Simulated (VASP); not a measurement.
# MoSe2 (P-3m1) in VASP: notebook, part 2 of 2

VASP 6.6.1. Earlier steps stand in the parts before.

**4. Single point, PBE+U, collinear spin, ferromagnetic start**

INCAR reads:

```
SYSTEM = MoSe2
  PREC = Accurate
  ENCUT = 520
  EDIFF = 1E-6
  ISMEAR = 0
  SIGMA = 0.05
  LREAL = .False.
  LASPH = .True.
  NELM = 60
  ALGO = Fast
  ISIF = 2
  LWAVE = .False.
  LCHARG = .True.
  ISPIN = 2
  MAGMOM = 1 0 0
  LORBIT = 11
  NUPDOWN = 4
  LMAXMIX = 4
  LDAU = .True.
  LDAUTYPE = 2
  LDAUL = 2 -1
  LDAUU = 3 0
  LDAUJ = 0 0
  LDAUPRINT = 1
  GGA = PE
  LELF = .True.
  LVHAR = .True.
```

KPOINTS reads:

```
regular mesh
0
Gamma
  6 6 3
  0 0 0
```

POSCAR reads:

```
MoSe2
1.0
    3.7492719900      0.0000000000      0.0000000000
   -1.8746360000      3.2469647900      0.0000000000
    0.0000000000      0.0000000000      6.0483538800
Mo Se
1 2
Direct
    0.0000000000      0.0000000000      0.0000000000
    0.3333333333      0.6666666667      0.2520000000
    0.6666666667      0.3333333333      0.7480000000
```

Potentials or basis: VASP PAW PBE potentials, release 64 (Mo_sv, Se).

Command:

```
> cat potpaw_PBE.64/Mo_sv/POTCAR potpaw_PBE.64/Se/POTCAR > POTCAR
> mpirun -np 1 vasp_std > vasp.out
```

OUTCAR:

```text
SYSTEM = MoSe2
   PREC = Accurate
   ENCUT = 520
   EDIFF = 1E-6
   ISMEAR = 0
   LREAL = .False.
   LASPH = .True.
   NELM = 60
   ISIF = 2
   ISPIN = 2
   LORBIT = 11
   NUPDOWN = 4
   GGA = PE

 ion  position               nearest neighbor table
   1  0.000  0.000  0.000-   3 2.65   2 2.65   3 2.65   2 2.65   2 2.65   3 2.65
   2  0.333  0.667  0.252-   1 2.65   1 2.65   1 2.65
   3  0.667  0.333  0.748-   1 2.65   1 2.65   1 2.65

  LATTYP: Found a hexagonal cell.
 ALAT       =     3.7492719900
 C/A-ratio  =     1.6132075497

  Lattice vectors:

 A1 = (   3.7492719900,   0.0000000000,   0.0000000000)
 A2 = (  -1.8746360000,   3.2469647900,   0.0000000000)
 A3 = (   0.0000000000,   0.0000000000,   6.0483538800)

Analysis of symmetry for initial positions (statically):
=====================================================================
 Subroutine PRICEL returns:
 Original cell was already a primitive cell.

[... 928 lines left out ...]
      6      -7.8127      1.00000
[... 10 lines left out ...]
     17       8.6346      0.00000
     18      11.6721      0.00000

------------------------ aborting loop because EDIFF is reached ----------------------------------------

  FORCE on cell =-STRESS in cart. coord.  units (eV):
  Direction    XX          YY          ZZ          XY          YZ          ZX
  --------------------------------------------------------------------------------------
  -------------------------------------------------------------------------------------
  Total        1.7986488      1.7986488      0.3492109     -0.0000000     -0.0000000      0.0000000
  in kB       39.1376946     39.1376946      7.5986530     -0.0000001     -0.0000000      0.0000000
  external PRESSURE =      28.6246807 kB  Pullay stress =       0.0000000 kB

 VOLUME and BASIS-vectors are now :
 -----------------------------------------------------------------------------
  energy-cutoff  :      520.00
  volume of cell :       73.63
      direct lattice vectors                 reciprocal lattice vectors
     3.749271990  0.000000000  0.000000000     0.266718446  0.153989967  0.000000000
    -1.874636000  3.246964790  0.000000000     0.000000000  0.307979933  0.000000000
     0.000000000  0.000000000  6.048353880     0.000000000  0.000000000  0.165334241

 POSITION                                       TOTAL-FORCE (eV/Angst)
 -----------------------------------------------------------------------------------
      0.00000      0.00000      0.00000         0.000000      0.000000      0.000000
     -0.00000      2.16464      1.52419         0.000000      0.000000      0.032777
      1.87464      1.08232      4.52417        -0.000000     -0.000000     -0.032777
 -----------------------------------------------------------------------------------
    total drift:                                0.000000     -0.000000      0.000000

  FREE ENERGIE OF THE ION-ELECTRON SYSTEM (eV)
  ---------------------------------------------------
  free  energy   TOTEN  =       -14.9150423999 eV

  energy  without entropy=      -14.9121248596  energy(sigma->0) =      -14.91358363

 total charge

# of ion       s       p       d       tot
------------------------------------------
    1        2.257   6.119   3.837  12.213
    2        1.471   2.307   0.034   3.812
    3        1.471   2.307   0.034   3.812
--------------------------------------------------
tot          5.200  10.733   3.904  19.837

 magnetization (x)

# of ion       s       p       d       tot
------------------------------------------
    1        0.044   0.047   2.599   2.690
    2        0.011   0.293   0.012   0.316
    3        0.011   0.293   0.012   0.316
--------------------------------------------------
tot          0.066   0.634   2.622   3.322
```

OSZICAR:

```text
N       E                     dE             d eps       ncg     rms          rms(c)
DAV:   1     0.184008884142E+03    0.18401E+03   -0.12602E+04  1288   0.128E+03
DAV:   2    -0.544086255046E+01   -0.18945E+03   -0.18652E+03  1596   0.314E+02
DAV:   3    -0.130928161997E+02   -0.76520E+01   -0.75164E+01  1474   0.568E+01
DAV:   4    -0.131990105411E+02   -0.10619E+00   -0.10570E+00  1548   0.642E+00
DAV:   5    -0.131999858191E+02   -0.97528E-03   -0.97495E-03  1490   0.601E-01    0.133E+01
RMM:   6    -0.145604940068E+02   -0.13605E+01   -0.62774E+00  1230   0.143E+01    0.511E+00
RMM:   7    -0.147614294697E+02   -0.20094E+00   -0.67719E-01  1270   0.522E+00    0.305E+00
RMM:   8    -0.148697495385E+02   -0.10832E+00   -0.31105E-01  1370   0.299E+00    0.146E+00
RMM:   9    -0.149129944800E+02   -0.43245E-01   -0.30260E-02  1402   0.117E+00    0.375E-01
RMM:  10    -0.149141989812E+02   -0.12045E-02   -0.78859E-03  1436   0.534E-01    0.189E-01
RMM:  11    -0.149148453846E+02   -0.64640E-03   -0.21889E-03  1422   0.274E-01    0.794E-02
RMM:  12    -0.149149622017E+02   -0.11682E-03   -0.28785E-04  1497   0.111E-01    0.470E-02
RMM:  13    -0.149150358420E+02   -0.73640E-04   -0.82143E-05  1509   0.572E-02    0.213E-02
RMM:  14    -0.149150409718E+02   -0.51298E-05   -0.28207E-05  1473   0.341E-02    0.121E-02
RMM:  15    -0.149150421852E+02   -0.12133E-05   -0.58671E-06  1210   0.146E-02    0.315E-03
RMM:  16    -0.149150423999E+02   -0.21470E-06   -0.11098E-06   969   0.703E-03
   1 F= -.14915042E+02 E0= -.14913584E+02  d E =-.291754E-02  mag=     4.0000
```

Run time: 35 s. Hardware: 1 thread of Intel Xeon 6975P-C (Granite Rapids), shared host; peak memory 0.23 GiB.

Results:

```yaml
Free_energy: -14.9150 eV
Pressure: 2.9 GPa
Largest_force: 0.033 eV/Å
Net_moment: 4.00 μB per cell
Site_moments: Mo +2.69; Se +0.32 μB
Valence_electrons_inside_the_program's_atomic_spheres: Mo 12.21; Se 3.81
```

Forces on the atoms (eV/Å):
```
Mo   0.000  0.000  0.000
Se   0.000  0.000  0.033
Se   0.000  0.000 -0.033
```

Stress tensor (GPa, compression positive):
```
3.91 0.00 0.00
0.00 3.91 0.00
0.00 0.00 0.76
```

Eigenvalues of the final occupation matrices:
| site | spin | trace | eigenvalues |
| --- | --- | --- | --- |
| site 1 d | 1 | 3.25 | 0.36 0.36 0.84 0.84 0.85 |
| site 1 d | 2 | 0.63 | 0.05 0.05 0.05 0.24 0.24 |

Caveat: the moment is held away from its start; this functional lacks dispersion, which binds the layers, so the pressure and a relaxed spacing across them are unreliable; the total moment is fixed, so each spin has its own Fermi level. The state reached can hang on the start; a lower one may exist.

**5. Overview**

```csv
spin,fixed moment (μB),further INCAR settings,gap on the mesh (eV),pressure (GPa),moment (μB),largest force (eV/Å)
"collinear, zero start",-,ALGO = Normal; EDIFF = 1e-06,none,-8.1,0.00,0.29
"collinear, random start",-,ALGO = Fast; EDIFF = 1e-07; NBANDS = 24,none,-4.5,0.50,0.26
"collinear, ferromagnetic start",4,ALGO = Fast; EDIFF = 1e-06,-,2.9,4.00,0.03
```

Alike in all rows: task single point; level PBE+U; potentials or basis VASP PAW PBE potentials, release 64 (Mo_sv, Se); Mo d U = 3 eV; cell as given; k mesh 6 × 6 × 3; cutoff (eV) 520; smearing gaussian 0.05 eV.

Caveats: this functional lacks dispersion, which binds the layers, so the pressure and a relaxed spacing across them are unreliable; the moment is held away from its start (some runs); the total moment is fixed, so each spin has its own Fermi level (some runs).

Absolute energies hang on the potentials; compare differences alone.
